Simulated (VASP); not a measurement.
A run of VASP 6.6.1:

Contents of POSCAR:

```
GeH
1.0
    4.0616500000      0.0000000000      0.0000000000
   -2.0308250000      3.5174920000      0.0000000000
    0.0000000000      0.0000000000      4.9478500000
Ge H
2 2
Direct
    0.3333330000      0.6666670000      0.5737910000
    0.6666670000      0.3333330000      0.4262090000
    0.3333330000      0.6666670000      0.8860170000
    0.6666670000      0.3333330000      0.1139830000
```

Contents of INCAR.step1:

```
SYSTEM = GeH
PREC = Accurate ; ENCUT = 520
EDIFF = 1E-5 ; ISMEAR = 0
SIGMA = 0.05 ; LREAL = .False.
LASPH = .True. ; NELM = 60
ALGO = Normal ; ISIF = 2
LWAVE = .True. ; GGA = PE
```

The input INCAR.step2:

```
SYSTEM = GeH
PREC = Accurate ; ENCUT = 520
EDIFF = 1E-7 ; ISMEAR = 0
SIGMA = 0.05 ; LREAL = .False.
LASPH = .True. ; NELM = 60
ALGO = Normal ; ISIF = 2
LWAVE = .False. ; LCHARG = .True.
GGA = PE ; LHFCALC = .True.
HFSCREEN = 0.2 ; PRECFOCK = Fast
LELF = .True. ; LVHAR = .True.
ISTART = 1
```

The input KPOINTS:

```
regular mesh
0
Gamma
  6 6 4
  0 0 0
```

Potentials or basis: VASP PAW PBE potentials, release 64 (Ge_d, H).

Run with:

```console
$ cat potpaw_PBE.64/Ge_d/POTCAR potpaw_PBE.64/H/POTCAR > POTCAR
$ cp INCAR.step1 INCAR
$ mpirun -np 1 vasp_std > vasp.out
$ cp INCAR.step2 INCAR
$ mpirun -np 1 vasp_std > vasp.out
```

Hardware: 1 thread of Intel(R) Xeon(R) Platinum 8488C (Sapphire Rapids), on a shared host.

Problem. How long does it take, and how much memory?

Solution. It took 87 min on 1 thread of Intel(R) Xeon(R) Platinum 8488C (Sapphire Rapids) (shared host), peak memory 0.32 GiB. Counts: scf iterations 14, k points 24.
